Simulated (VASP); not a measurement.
Here is a VASP 6.6.1 calculation.

File INCAR:

```
SYSTEM = CdO
ALGO     = Fast           ! electronic algorithm
EDIFF    = 1E-6           ! SCF threshold, eV
EDIFFG   = -0.01          ! ionic threshold
ENCUT    = 600            ! plane-wave cutoff, eV
GGA      = PE             ! functional
IBRION   = 2              ! ionic algorithm
ISIF     = 3              ! what is computed and relaxed
ISMEAR   = 0              ! smearing method
KPAR     = 4            
LASPH    = .TRUE.         ! aspherical terms in the spheres
LATTICE_CONSTRAINTS= .FALSE. .FALSE. .TRUE.
LCHARG   = .FALSE.        ! write CHGCAR
LREAL    = .FALSE.        ! projectors in reciprocal space
LWAVE    = .FALSE.        ! write WAVECAR
NELM     = 80             ! most SCF steps
NSW      = 60             ! ionic steps
PREC     = Accurate       ! precision mode
SIGMA    = 0.02           ! smearing width, eV
```

The input KPOINTS:

```
k-points
0
G
  7 7 5
  0 0 0
```

The input POSCAR:

```
CdO
1.0
    3.3991410689      0.0000000000      0.0000000000
    0.0000000000      3.3991410689      0.0000000000
    0.0000000000      0.0000000000      4.6218219659
Cd O
2 2
Direct
    0.0000000000      0.0000000000      0.0000000000
    0.5000000000      0.5000000000      0.5000000000
    0.5000000000      0.5000000000      0.0000000000
    0.0000000000      0.0000000000      0.5000000000
```

Potentials or basis: VASP PAW PBE potentials, release 64 (Cd, O).

Run with:

```bash
$ cat potpaw_PBE.64/Cd/POTCAR potpaw_PBE.64/O/POTCAR > POTCAR
$ mpirun -np 4 vasp_std > vasp.out
```

Task: Predict the space group after relaxing (to 0.05 Å).

Result: I4/mmm (No. 139).

Task: Estimate the band gap on the k mesh.

Result: None (metal or under the smearing width).

Task: What does it give for the relaxed volume?

Result: 13.73 Å³/atom.

Final structure:
```yaml
crystal:
  lattice:
    - [3.39914, 0.00000, 0.00000]
    - [0.00000, 3.39914, 0.00000]
    - [0.00000, 0.00000, 4.75477]
  atoms:
    - { symbol: Cd, position: [0.00000, 0.00000, 0.00000] }
    - { symbol: Cd, position: [0.50000, 0.50000, 0.50000] }
    - { symbol: O, position: [0.50000, 0.50000, 0.00000] }
    - { symbol: O, position: [0.00000, 0.00000, 0.50000] }
```

Time and hardware: the PBE cell relaxation behind this (4 atoms in its input) took 20 s of wall time on 4 MPI ranks of Intel Xeon 6975P-C (Granite Rapids). The host was shared, so the time is rough.
